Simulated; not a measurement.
Relaxing SnBr3

These are results of DFT PBE, scalar-relativistic, plane waves, PAW, not measurements. Cutoff 420 eV, Γ-centred k mesh, Gaussian smearing, no spin polarisation in the final step.

The start puts SnBr3 on the ReO3 structure type (Pm-3m, No. 221), with Sn in place of Re, Br in place of O, at a guessed volume.

```
Sn Br
1.0
     5.25189    0.00000    0.00000
     0.00000    5.25189    0.00000
     0.00000    0.00000    5.25189
Sn Br
1 3
Direct
  0.00000 0.00000 0.00000
  0.50000 0.00000 0.00000
  0.00000 0.50000 0.00000
  0.00000 0.00000 0.50000
```

Cell and atoms relax at zero pressure; the relaxation can't lower the symmetry of the start. After a coarse first stage the cell is made exact in the group found at 0.06 Å.

Energies over the elements count from the elements' standard structures at the same level, with no empirical corrections.

**Question.** Which crystal results?

**Answer.** It keeps Pm-3m (No. 221). The result has the ReO3 structure. Conventional cell: a = 5.542 Å. Around Sn lie 6 Br at 2.77 Å; Br is coordinated by 2 Sn at 2.77 Å.

```cif
data_structure
_symmetry_space_group_name_H-M 'Pm-3m'
_symmetry_Int_Tables_number 221
_cell_length_a 5.5416
_cell_length_b 5.5416
_cell_length_c 5.5416
_cell_angle_alpha 90.000
_cell_angle_beta 90.000
_cell_angle_gamma 90.000
_cell_volume 170.18
loop_
_atom_site_label
_atom_site_type_symbol
_atom_site_symmetry_multiplicity
_atom_site_Wyckoff_symbol
_atom_site_fract_x
_atom_site_fract_y
_atom_site_fract_z
_atom_site_occupancy
Sn1 Sn 1 a 0.00000 0.00000 0.00000 1
Br1 Br 3 d 0.50000 0.00000 0.00000 1
```

**Question.** What are its volume, energy, density and gap?

**Answer.** The volume per atom is 42.55 Å³ and the density is 3.50 g/cm³. The energy over the elements is -0.57 eV/atom. The gap on the 8×8×8 mesh is 0 eV (a metal).

The final run used a 8×8×8 mesh on its 4-atom cell and 0.10 eV smearing. For metals, differences of a few meV/atom aren't resolved. A structure relaxed within its symmetry needn't be a true minimum. The steps took about 40 core-seconds in all.

Cost: 3 runs of about 0.61 core-minutes in all, on Intel Xeon Platinum 8375C (Ice Lake) (shared hosts).